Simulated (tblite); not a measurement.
## HgBr$_{2}$: one setting at a time in tblite

Simulated with tblite 0.8.0. This is a test of settings. The cell was built from a prototype and was relaxed with r2SCAN+rVV10 in plane waves (unnamed code). Not every such cell is a known phase. All runs are without spin polarisation.

It is trigonal, R3m (No. 160); a = 3.877 Å, c = 19.902 Å in the conventional setting, 28.78 Å³ an atom. Hg is surrounded by 6 Br at 2.85 Å; Br is surrounded by 3 Hg at 2.85 Å.

The base run uses GFN1-xTB on a cluster of 81 atoms.

```python
import json
from ase import Atoms
from ase.build import make_supercell
from ase.units import Bohr, GPa, Hartree
from tblite.interface import Calculator

atoms = Atoms(['Hg', 'Br', 'Br'],
              cell=[[1.93827034, 1.1190609, 6.63414775], [-1.93827034, 1.1190609, 6.63414775], [0.0, -2.2381218, 6.63414775]],
              scaled_positions=[[1.7539e-05, 1.7539e-05, 1.7539e-05], [0.421940676, 0.421940676, 0.421940676], [0.244708452, 0.244708452, 0.244708452]],
              pbc=True)
cluster = make_supercell(atoms, [[0, 3, -3], [3, -3, 0], [-1, -1, -1]])
calc = Calculator('GFN1-xTB', cluster.numbers, cluster.positions / Bohr, lattice=cluster.cell[:] / Bohr, periodic=cluster.pbc)
calc.set('temperature', 0.02 / Hartree)
calc.set('max-iter', 150)
res = calc.singlepoint()
levels = res.get('orbital-energies') * Hartree
nv = round(res.get('orbital-occupations').sum() / 2)
cells = len(cluster) // len(atoms)
out = {'energy_per_cell': res.get('energy') * Hartree / cells, 'homo': levels[nv - 1], 'lumo': levels[nv],
       'stress': (-res.get('virial') * Hartree / cluster.get_volume() / GPa).tolist(), 'charges': res.get('charges')[:len(atoms)].tolist(), 'electrons': 2 * nv / cells}
json.dump(out, open('results.json', 'w'))
for key, value in out.items():
    print(key, value)
```

Command: `python run.py`. It took 2.4 s on 1 thread of Arm Neoverse V2 (shared host), peak memory 0.14 GiB.

It converged with a gap of 3.36 eV and a pressure of -0.98 GPa (positive in compression). xTB was fitted to molecules, so gaps, charges and pressures of solids can be far off.

Each further run moved one setting: mixer-damping (damping of the charge mixer); temperature (electronic temperature in eV); accuracy (scale of the thresholds); cluster (size of the cluster in conventional cells). Changes are from the base run, which isn't itself converged in every setting; energies of another Hamiltonian, functional, basis or charge aren't compared, and those at a high electronic temperature are mostly its entropy term.

```
                            setting  how it ended  gap change (eV)  energy change (meV/atom)  pressure change (GPa)  time (s)
                mixer-damping = 0.1     converged             0.00                       0.0                   0.00       2.4
                  temperature = 0.1     converged             0.00                       0.0                   0.00       2.3
                    accuracy = 10.0     converged             0.00                       0.0                   0.00         2
temperature = 2.0 (poor on purpose)     converged             0.08                   -2189.9                   8.77       2.6
  cluster = 1x1x1 (poor on purpose)     converged             0.09                     987.2                  18.17      0.62
```

mixer-damping = 0.1 changes nothing that matters here. temperature = 0.1 changes nothing that matters here. accuracy = 10.0 changes nothing that matters here.

Spin-orbit coupling is left out; in compounds of Pb, Bi, Tl or Hg it can lower a gap by up to about 1 eV, split its edges or invert the bands.
